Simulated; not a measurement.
The cell of SrCaZnC₆N₆ is invented: cyanide-bridged rock-salt net of two metals, 1 guest cations a cell (F-43m, No. 216). Lengths were set from tabulated atomic sizes, so they are only a guess.

Space group F-43m (No. 216). a = 10.594 Å, b = 10.594 Å, c = 10.594 Å, α = 90.00°, β = 90.00°, γ = 90.00°
```csv
atom,site,symmetry,x,y,z
Sr,4c,-43m,0.2500,0.2500,0.2500
Ca,4b,-43m,0.5000,0.0000,0.0000
Zn,4a,-43m,0.0000,0.0000,0.0000
C,24f,2.mm,0.1810,0.0000,0.0000
N,24f,2.mm,0.2914,0.0000,0.0000
```

All numbers below come from DFT PBE, scalar-relativistic, plane waves, PAW. Cutoff 420 eV, Gaussian smearing, Γ-centred meshes. Cell and atoms relax first on a coarse mesh and then on a converged one. In between, the cell is made exact in the group found at 0.06 Å. The steps can't lower the symmetry of their start. No spin polarisation.

A guess keeps its type if space group and coordination stay and the shape of the cell changes little (axis ratios within about 15 %, angles within 6°); the volume may change.

**Question.** Does it keep its structure type, or change into something else?

**Answer.** It keeps its type. The symmetry stays F-43m (No. 216). The volume per atom grows by 27.9 %, from 19.8 to 25.4 Å³. The shortest distance stays 1.17 Å (C–N). Counting neighbours within 15 % of an atom's shortest distance, the start has C 1, Ca 6, N 1, Sr 24, Zn 6 and the end C 1, Ca 6, N 1, Sr 24, Zn 6.

Energies over the elements count from the elements' standard structures at the same level (N₂ as a molecule), with no fitted energy shifts.

**Question.** At what energy does it end?

**Answer.** +0.129 eV/atom. The separate elements lie lower, so it is unstable against them.

The last run used a 4×4×4 mesh for its 15-atom cell and Gaussian smearing of 0.02 eV. The reference form of C is held partly by dispersion forces, which this level lacks. Symmetry constrained the relaxation, so the result can be a saddle point.

Wall time of the runs with 15 atoms in the input, where recorded: PBE single point, 8.3 s; PBE cell relaxation (2 runs), 46 to 77 s each. They ran on one thread of Intel Xeon Platinum 8488C (Sapphire Rapids). Launch command: `dft run input.yaml --threads 1 --pin off --max-ram 2560MiB --backend cpu --events-out ev --progress --plain --runs-dir out`. Each time covers all that its run computed. The hosts were shared with other jobs. The program was a development build.
